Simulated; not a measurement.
Computed with DFT PBE, scalar-relativistic, plane waves, PAW. Settings: cutoff 420 eV, Γ-centred meshes spaced at most about 0.3 Å⁻¹, and about 0.25 Å⁻¹ or finer for metals (2π included), Gaussian smearing. No spin polarisation in the final relaxations.

All energies are static (0 K, no zero-point motion).

Two forms of HfPdSe₄ were relaxed alike.

A.

```
Hf Pd Se
1.0
     3.75528    0.00000    0.00000
    -1.87764    3.25217    0.00000
     0.00000    0.00000   13.43025
Hf Pd Se
1 1 4
Direct
  0.00000 0.00000 0.00000
  0.00000 0.00000 0.50000
  0.66667 0.33333 0.88212
  0.66667 0.33333 0.40329
  0.33333 0.66667 0.59671
  0.33333 0.66667 0.11788
```

B.

```
Hf Pd Se
1.0
     2.54807   -4.17890    0.00000
     2.54807    4.17890    0.00000
     0.00000    0.00000    7.19794
Hf Pd Se
1 1 4
Direct
  0.00000 0.00000 0.00000
  0.50000 0.50000 0.50000
  0.67041 0.32959 0.00000
  0.32959 0.67041 0.00000
  0.50000 0.00000 0.50000
  0.00000 0.50000 0.50000
```

Question: Which form is favoured at zero pressure, and by what margin per atom?

Answer: A is lower, by 0.86 eV/atom. A has space group P-3m1 (No. 164), 27.3 Å³/atom and a gap of 0.56 eV on its mesh; B has space group Cmmm (No. 65), 25.5 Å³/atom and no gap. Counting Se atoms around Hf and Pd (those within 1.25 times the shortest such distance or 1.15 times the sum of covalent radii), A has Hf 6, Pd 6 and B has Hf 6, Pd 4. B holds Se–Se chains (shortest 2.55 Å); in A the shortest Se–Se distance is 3.38 Å. In A, around Hf lie 6 Se at 2.68 Å; Pd is surrounded by 6 Se at 2.53 Å; Se on its first site has 3 Hf at 2.68 Å; 1 more site not described. In B, Hf is surrounded by 6 Se at 2.75–2.92 Å; around Pd lie 4 Se at 2.45 Å; Se on a site of symmetry m2m has 3 Hf at 2.75–2.92 Å and 3 Se at 2.85–2.87 Å; 1 more site not described. Both come from invented guesses.

No dispersion correction is applied, so the spacing and binding between layers, chains or molecules are poorly described (P-3m1, Cmmm), and this can change margins and order among such cells. These runs have no spin–orbit coupling, which can matter for Hf. Kohn–Sham gaps at this level usually fall short of measured ones. Cells relaxed within their symmetry can be saddle points.

Timing: of two of the runs behind this (PBE cell relaxation; inputs of 6 atoms), the shorter took 1.9 min of wall time and the longer 2.1 min, on one thread of AMD EPYC 9R45 (Zen 5). Launch command: `dft run input.yaml --threads 1 --pin off --max-ram 2560MiB --backend cpu --events-out ev --progress --plain --runs-dir out`. The hosts were shared, and the program was a development build.
